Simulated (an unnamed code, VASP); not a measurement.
# Ga2O3 (Ga2O3 (0001), 6 units) in two plane-wave programs, part 2 of 3

One calculation is typed for both programs; each brings its own data sets. How far apart do they land? Of the first pair: The structure shown is the start of the unnamed-code relaxation below; VASP solves that cell, so the two are compared at the walk's first step.

VASP 6.6.1 and the unnamed code.

So far: Starting point; the unnamed code: relaxation, PBEsol.

**3. VASP: single point, PBEsol, start cell, pair 1**

Level of this step: PBEsol; plane waves and PAW (Ga_d, O) (VASP).

The same cell, functional and mesh now go to VASP, with its own data sets.

Lines of VASP's logs that name or quote its potential files are left out.

The input, INCAR:

```
SYSTEM = Ga2O3
PREC = Accurate
ENCUT = 520
EDIFF = 1E-06
NELM = 120
ISMEAR = 0
SIGMA = 0.01
LREAL = .FALSE.
ALGO = Normal
GGA = PS
NBANDS = 156
LORBIT = 11
LWAVE = .FALSE.
LCHARG = .FALSE.
ISIF = 2
LDIPOL = .TRUE.
IDIPOL = 3
DIPOL = 0.5 0.5 0.5
LVHAR = .TRUE.
LASPH = .TRUE.
GGA_COMPAT = .FALSE.
EFERMI = MIDGAP
NELMDL = -8
KPAR = 4
```

The input, POSCAR:

```
Ga2O3
1.0
    4.9800000000      0.0000000000      0.0000000000
   -2.4900000000      4.3128065100      0.0000000000
    0.0000000000      0.0000000000     30.8480333333
Ga O
12 18
Direct
    0.6666666470      0.3333332939      0.2917528022
    0.3333333137      0.6666666272      0.3454471976
    0.9999999803      0.9999999606      0.3643127925
    0.6666666470      0.3333332939      0.4180072041
    0.3333333137      0.6666666272      0.4368727990
    0.9999999803      0.9999999606      0.4905671944
    0.6666666470      0.3333332939      0.5094328056
    0.3333333137      0.6666666272      0.5631272010
    0.9999999803      0.9999999606      0.5819927959
    0.6666666470      0.3333332939      0.6356872075
    0.3333333137      0.6666666272      0.6545528024
    0.9999999803      0.9999999606      0.7082471978
    0.3049999631      0.9999999511      0.3185999918
    0.9999999898      0.3049999528      0.3185999918
    0.6949999881      0.6949999778      0.3185999918
    0.0283333120      0.6666666272      0.3911599983
    0.3333333137      0.3616666256      0.3911599983
    0.6383333154      0.9716666289      0.3911599983
    0.9716666392      0.3333333034      0.4637200048
    0.6666666375      0.6383332767      0.4637200048
    0.3616666643      0.0283333017      0.4637200048
    0.6949999881      0.9999999511      0.5362799952
    0.9999999898      0.6949999778      0.5362799952
    0.3049999631      0.3049999528      0.5362799952
    0.6383333153      0.6666666272      0.6088400017
    0.3333333137      0.9716666289      0.6088400017
    0.0283333120      0.3616666256      0.6088400017
    0.3616666643      0.3333333034      0.6814000082
    0.6666666375      0.0283333017      0.6814000082
    0.9716666392      0.6383332766      0.6814000082
```

The input, KPOINTS:

```
Automatic mesh
0
Gamma
6 6 1
0 0 0
```

PAW data sets: Ga_d and O (PBE family, release 64).

Command:

```console
$ mpirun -np 4 vasp_std
```

Numbers of over 12 decimals in the logs are rounded to 6 here.

The program printed:

```text
[banner, memory and clock lines left out]
running    4 mpi-ranks, on    1 nodes
 distrk:  each k-point on    1 cores,    4 groups
 distr:  one band on    1 cores,    1 groups

 POSCAR found type information on POSCAR GaO
 POSCAR found :  2 types and      30 ions
|                                                                             |
|               ----> ADVICE to this user running VASP <----                  |
|                                                                             |
|     You have a (more or less) 'large supercell' and for larger cells it     |
|     might be more efficient to use real-space projection operators.         |
|     Therefore, try LREAL= Auto in the INCAR file.                           |
|     Mind: For very accurate calculation, you might also keep the            |
|     reciprocal projection scheme (i.e. LREAL=.FALSE.).                      |
|                                                                             |

|                                                                             |
|               ----> ADVICE to this user running VASP <----                  |
|                                                                             |
|     You enforced a specific xc type in the INCAR file but a different       |
|     [... a line on the potential file left out ...]
|     I HOPE YOU KNOW WHAT YOU ARE DOING!                                     |
|                                                                             |

 LDA part: xc-table for (Slater+PW92), standard interpolation
 POSCAR, INCAR and KPOINTS ok, starting setup
 FFT: planning ... GRIDC
 FFT: planning ... GRID_SOFT
 FFT: planning ... GRID
 WAVECAR not read
 entering main loop
       N       E                     dE             d eps       ncg     rms          rms(c)
DAV:   1     0.482454583373E+04    0.48245E+04   -0.10943E+05  2648   0.243E+03
DAV:   2     0.123974427503E+04   -0.35848E+04   -0.33846E+04  2624   0.748E+02
DAV:   3    -0.793015167780E+01   -0.12477E+04   -0.11951E+04  3328   0.308E+02
DAV:   4    -0.200812435806E+03   -0.19288E+03   -0.19061E+03  3176   0.124E+02
DAV:   5    -0.212027155650E+03   -0.11215E+02   -0.11158E+02  3472   0.326E+01
DAV:   6    -0.212259529198E+03   -0.23237E+00   -0.23156E+00  3528   0.511E+00
DAV:   7    -0.212275435614E+03   -0.15906E-01   -0.15900E-01  3936   0.979E-01
DAV:   8    -0.212275528309E+03   -0.92696E-04   -0.92676E-04  3768   0.102E-01    0.285E+01
DAV:   9    -0.185137474148E+03    0.27138E+02   -0.10023E+02  4344   0.694E+01    0.888E+00
DAV:  10    -0.185337420660E+03   -0.19995E+00   -0.12179E+01  2968   0.117E+01    0.639E+00
DAV:  11    -0.184965251753E+03    0.37217E+00   -0.45138E+00  3848   0.164E+01    0.303E+00
DAV:  12    -0.184732380925E+03    0.23287E+00   -0.93892E-01  3704   0.850E+00    0.124E+00
DAV:  13    -0.184708725694E+03    0.23655E-01   -0.31662E-01  3776   0.394E+00    0.475E-01
DAV:  14    -0.184707935542E+03    0.79015E-03   -0.87449E-02  2832   0.152E+00    0.265E-01
[...]
DAV:  26    -0.184712644389E+03   -0.49701E-04   -0.88199E-06  2712   0.208E-02    0.393E-03
DAV:  27    -0.184712670742E+03   -0.26353E-04   -0.21589E-06  1944   0.172E-02    0.266E-03
DAV:  28    -0.184712703718E+03   -0.32977E-04   -0.27961E-06  1888   0.678E-03    0.146E-03
DAV:  29    -0.184712723043E+03   -0.19325E-04   -0.11446E-06  1808   0.518E-03    0.138E-03
DAV:  30    -0.184712735724E+03   -0.12680E-04   -0.53983E-07  1704   0.555E-03    0.102E-03
DAV:  31    -0.184712741203E+03   -0.54792E-05   -0.31922E-07  1768   0.347E-03    0.719E-04
DAV:  32    -0.184712745530E+03   -0.43270E-05   -0.21772E-07  1620   0.259E-03    0.413E-04
DAV:  33    -0.184712746522E+03   -0.99248E-06   -0.12077E-07  1728   0.206E-03
   1 F= -.18471275E+03 E0= -.18471275E+03  d E =-.525513E-95
```

Parts of OUTCAR (step 3):

```text
ion  position               nearest neighbor table
   1  0.667  0.333  0.292-  15 1.92  13 1.92  14 1.92
   2  0.333  0.667  0.345-  14 1.92  15 1.92  13 1.92  17 2.07  18 2.07  16 2.07   5 2.82
   3  1.000  1.000  0.364-  18 1.92  17 1.92  16 1.92  14 2.07  15 2.07  13 2.07
   4  0.667  0.333  0.418-  16 1.92  18 1.92  17 1.92  21 2.07  19 2.07  20 2.07   7 2.82
   5  0.333  0.667  0.437-  20 1.92  19 1.92  21 1.92  17 2.07  18 2.07  16 2.07   2 2.82
   6  1.000  1.000  0.491-  20 1.92  19 1.92  21 1.92  22 2.07  24 2.07  23 2.07   9 2.82
   7  0.667  0.333  0.509-  23 1.92  22 1.92  24 1.92  21 2.07  19 2.07  20 2.07   4 2.82
   8  0.333  0.667  0.563-  24 1.92  22 1.92  23 1.92  25 2.07  27 2.07  26 2.07  11 2.82
   9  1.000  1.000  0.582-  27 1.92  25 1.92  26 1.92  22 2.07  24 2.07  23 2.07   6 2.82
  10  0.667  0.333  0.636-  26 1.92  25 1.92  27 1.92  29 2.07  30 2.07  28 2.07
  11  0.333  0.667  0.655-  28 1.92  29 1.92  30 1.92  25 2.07  27 2.07  26 2.07   8 2.82
  12  1.000  1.000  0.708-  29 1.92  28 1.92  30 1.92
  13  0.305  1.000  0.319-   1 1.92   2 1.92   3 2.07
  14  1.000  0.305  0.319-   1 1.92   2 1.92   3 2.07
  15  0.695  0.695  0.319-   1 1.92   2 1.92   3 2.07
  16  0.028  0.667  0.391-   4 1.92   3 1.92   2 2.07   5 2.07
  17  0.333  0.362  0.391-   3 1.92   4 1.92   2 2.07   5 2.07
  18  0.638  0.972  0.391-   3 1.92   4 1.92   2 2.07   5 2.07
  19  0.972  0.333  0.464-   6 1.92   5 1.92   4 2.07   7 2.07
  20  0.667  0.638  0.464-   6 1.92   5 1.92   4 2.07   7 2.07
  21  0.362  0.028  0.464-   6 1.92   5 1.92   4 2.07   7 2.07
  22  0.695  1.000  0.536-   7 1.92   8 1.92   9 2.07   6 2.07
  23  1.000  0.695  0.536-   7 1.92   8 1.92   9 2.07   6 2.07
  24  0.305  0.305  0.536-   7 1.92   8 1.92   9 2.07   6 2.07
  25  0.638  0.667  0.609-  10 1.92   9 1.92  11 2.07   8 2.07
  26  0.333  0.972  0.609-  10 1.92   9 1.92  11 2.07   8 2.07
  27  0.028  0.362  0.609-   9 1.92  10 1.92  11 2.07   8 2.07
  28  0.362  0.333  0.681-  12 1.92  11 1.92  10 2.07
  29  0.667  0.028  0.681-  12 1.92  11 1.92  10 2.07
  30  0.972  0.638  0.681-  12 1.92  11 1.92  10 2.07

  LATTYP: Found a hexagonal cell.
 ALAT       =     4.9800000000
 C/A-ratio  =     6.1943842035

 Subroutine GETGRP returns: Found  6 space group operations
 (whereof  3 operations were pure point group operations)

The static configuration has the point symmetry C_3 .
 The point group associated with its full space group is S_6 .

 Found      8 irreducible k-points:

   k-points           NKPTS =      8   k-points in BZ     NKDIM =      8   number of bands    NBANDS=    156

   dimension x,y,z NGX =    40 NGY =   40 NGZ =  240
   dimension x,y,z NGXF=    80 NGYF=   80 NGZF=  480

   ENCUT  =  520.0 eV  38.22 Ry    6.18 a.u.   9.26  9.26 57.36*2*pi/ulx,y,z

   NELECT =     264.0000    total number of electrons

 k-points in reciprocal lattice and weights: Automatic mesh
   0.00000000  0.00000000  0.00000000       0.028
   0.16666667  0.00000000  0.00000000       0.167
   0.33333333  0.00000000  0.00000000       0.167
   0.50000000 -0.00000000  0.00000000       0.083
   0.16666667  0.16666667  0.00000000       0.167
   0.33333333  0.16666667  0.00000000       0.167
  -0.33333333  0.50000000  0.00000000       0.167
   0.33333333  0.33333333  0.00000000       0.056

 dipolmoment           0.000000      0.000000      0.000005 electrons x Angstroem

 average (electrostatic) potential at core
       1 -69.5971       2 -68.2714       3 -68.5012       4 -68.6518       5 -68.6512
       6 -68.6772       7 -68.6772       8 -68.6512       9 -68.6518      10 -68.5011
      11 -68.2713      12 -69.5971      13 -74.0086      14 -74.0086      15 -74.0086
      16 -74.4128      17 -74.4128      18 -74.4128      19 -74.4686      20 -74.4686
      21 -74.4686      22 -74.4686      23 -74.4686      24 -74.4686      25 -74.4128
      26 -74.4128      27 -74.4128      28 -74.0085      29 -74.0085      30 -74.0085

 E-fermi :  -0.1949

 k-point     1 :       0.0000    0.0000    0.0000
  band No.  band energies     occupation
    ...
    128      -1.1481      2.00000
    129      -0.3445      2.00000
    130      -0.3445      2.00000
    131      -0.3404      2.00000
    132      -0.3404      2.00000
    133      -0.0494      0.00000
    134       0.1582      0.00000
    135       2.6470      0.00000
    136       3.7180      0.00000
    137       3.8228      0.00000
    ...

 k-point     2 :       0.1667    0.0000    0.0000
  band No.  band energies     occupation
    ...
    128      -1.1671      2.00000
    129      -0.6997      2.00000
    130      -0.6464      2.00000
    131      -0.4019      2.00000
    132      -0.4002      2.00000
    133       0.3093      0.00000
    134       0.3731      0.00000
    135       3.1952      0.00000
    136       4.0378      0.00000
    137       4.0676      0.00000
    ...

 k-point     3 :       0.3333    0.0000    0.0000
  band No.  band energies     occupation
    ...
    128      -1.1157      2.00000
    129      -0.9780      2.00000
    130      -0.9045      2.00000
    131      -0.5759      2.00000
    132      -0.5501      2.00000
    133       0.5964      0.00000
    134       0.6009      0.00000
    135       4.3350      0.00000
    136       4.5642      0.00000
    137       4.6104      0.00000
    ...

  Total        0.1685852      0.1685852     -9.9261409     -0.0000003     -0.0000000      0.0000000
  in kB        0.4076742      0.4076742    -24.0034805     -0.0000007     -0.0000000      0.0000000
  external PRESSURE =      -7.7293773 kB  Pullay stress =       0.0000000 kB

  energy-cutoff  :      520.00
  volume of cell :      662.55
      direct lattice vectors                 reciprocal lattice vectors
     4.980000000  0.000000000  0.000000000     0.200803213  0.115933789  0.000000000
    -2.490000000  4.312806510  0.000000000     0.000000000  0.231867578  0.000000000
     0.000000000  0.000000000 30.848033333     0.000000000  0.000000000  0.032416977

 POSITION                                       TOTAL-FORCE (eV/Angst)
 -----------------------------------------------------------------------------------
      2.49000      1.43760      9.00000         0.000000      0.000000      5.048214
      0.00000      2.87520     10.65637         0.000000      0.000000     -0.818808
      2.49000      4.31281     11.23833         0.000000      0.000000     -1.505428
      2.49000      1.43760     12.89470         0.000000      0.000000     -0.249058
      0.00000      2.87520     13.47667         0.000000      0.000000     -0.010975
      2.49000      4.31281     15.13303         0.000000      0.000000     -0.093784
      2.49000      1.43760     15.71500         0.000000      0.000000      0.093784
      0.00000      2.87520     17.37137         0.000000      0.000000      0.010975
      2.49000      4.31281     17.95333         0.000000      0.000000      0.249058
      2.49000      1.43760     19.60970         0.000000      0.000000      1.505428
      0.00000      2.87520     20.19167         0.000000      0.000000      0.818808
      2.49000      4.31281     21.84803         0.000000      0.000000     -5.048214
     -0.97110      4.31281      9.82818         1.189246      0.512981     -1.090067
      4.22055      1.31541      9.82818        -1.038877      0.773427     -1.090067
      1.73055      2.99740      9.82818        -0.150369     -1.286408     -1.090067
     -1.51890      2.87520     12.06652         0.092750      0.156740      0.143724
      0.75945      1.55980     12.06652        -0.182116      0.001954      0.143724
      0.75945      4.19061     12.06652         0.089366     -0.158694      0.143724
      4.00890      1.43760     14.30485        -0.157236      0.004438      0.018068
      1.73055      2.75301     14.30485         0.074775     -0.138389      0.018068
      1.73055      0.12220     14.30485         0.082461      0.133952      0.018068
      0.97110      4.31281     16.54318         0.157236     -0.004438     -0.018068
      3.24945      2.99740     16.54318        -0.074775      0.138389     -0.018068
      0.75945      1.31541     16.54318        -0.082461     -0.133952     -0.018068
      1.51890      2.87520     18.78152        -0.092750     -0.156740     -0.143724
     -0.75945      4.19061     18.78152         0.182116     -0.001954     -0.143724
     -0.75945      1.55980     18.78152        -0.089366      0.158694     -0.143724
      0.97110      1.43760     21.01985        -1.189246     -0.512981      1.090067
      3.24945      0.12220     21.01985         1.038877     -0.773427      1.090067
      3.24945      2.75301     21.01985         0.150369      1.286408      1.090067
 -----------------------------------------------------------------------------------
    total drift:                               -0.000006      0.003513     -0.000474

  FREE ENERGIE OF THE ION-ELECTRON SYSTEM (eV)
  ---------------------------------------------------
  free  energy   TOTEN  =      -184.7127465223 eV

  energy  without entropy=     -184.7127465223  energy(sigma->0) =     -184.71274652

 vacuum level on the upper side and lower side of the slab         3.938         3.938

 total charge
# of ion       s       p       d       tot
------------------------------------------
    1        0.791   0.624  10.101  11.516
    2        0.688   0.759  10.261  11.708
    3        0.669   0.738  10.248  11.655
    4        0.676   0.752  10.263  11.691
    5        0.676   0.754  10.265  11.695
    6        0.677   0.754  10.264  11.695
    7        0.677   0.754  10.264  11.695
    8        0.676   0.754  10.265  11.695
    9        0.676   0.752  10.263  11.691
   10        0.669   0.738  10.248  11.655
   11        0.688   0.759  10.261  11.708
   12        0.791   0.624  10.101  11.516
   13        1.560   3.412   0.000   4.972
   14        1.560   3.412   0.000   4.972
   15        1.560   3.412   0.000   4.972
   16        1.554   3.496   0.000   5.049
   17        1.554   3.496   0.000   5.049
   18        1.554   3.496   0.000   5.049
   19        1.553   3.500   0.000   5.053
   20        1.553   3.500   0.000   5.053
   21        1.553   3.500   0.000   5.053
   22        1.553   3.500   0.000   5.053
   23        1.553   3.500   0.000   5.053
   24        1.553   3.500   0.000   5.053
   25        1.554   3.496   0.000   5.049
   26        1.554   3.496   0.000   5.049
   27        1.554   3.496   0.000   5.049
   28        1.560   3.412   0.000   4.972
   29        1.560   3.412   0.000   4.972
   30        1.560   3.412   0.000   4.972
--------------------------------------------------
tot         36.356  71.210 122.804 230.369

[... 3 further parts left out ...]
```

**4. Comparison**

Known differences besides the potentials themselves: fixed occupations in the unnamed code, narrow Gaussian smearing in VASP; the cutoff is 420 eV in the unnamed code and 520 eV in VASP; the unnamed code makes its cores anew for this functional, VASP keeps those of its PBE data sets. Total energies have different zeros and are not compared.

Forces on 9 of the 30 atoms, those with the largest forces and the largest differences (eV/Å; atoms numbered as in POSCAR):

| atom | unnamed code x, y, z | VASP x, y, z |
| --- | --- | --- |
| Ga1 | 0.000, 0.000, 5.090 | 0.000, 0.000, 5.048 |
| Ga2 | 0.000, 0.000, -0.769 | 0.000, 0.000, -0.819 |
| Ga11 | 0.000, 0.000, 0.769 | 0.000, 0.000, 0.819 |
| Ga12 | 0.000, 0.000, -5.090 | 0.000, 0.000, -5.048 |
| O13 | 1.197, 0.514, -1.084 | 1.189, 0.513, -1.090 |
| O14 | -1.044, 0.779, -1.084 | -1.039, 0.773, -1.090 |
| O15 | -0.153, -1.294, -1.084 | -0.150, -1.286, -1.090 |
| O28 | -1.197, -0.514, 1.084 | -1.189, -0.513, 1.090 |
| O30 | 0.153, 1.294, 1.084 | 0.150, 1.286, 1.090 |

The forces differ by 14 meV/Å r.m.s., which is 1.5 % of the r.m.s. force of 0.911 eV/Å (both taken over all components). Where the cell holds vacuum, a pressure given here is an average over it and none of the material.

**5. The unnamed code: relaxation, PBEsol**

This run makes the geometry at which the two programs are then compared.

The structure compared here is the end of the unnamed-code relaxation.

This is the run of step 2 again, met here at its other cell.

(Part 2 of 3 ends here.)

[Lines on the potential files, build, host, timing and source positions are cut from VASP's logs without a mark.]

[Logs are printed without paths, hosts, clocks, repeated set-up lines and the standing remarks that a program may print on its own settings, such as how far it seeks lower states.]

[Hosts, paths, dates, database ids (printed as entryN), source tags and the programs' standing remarks are cut or masked in the printed files.]

[VASP runs that did not converge can be left out without a line of their own.]
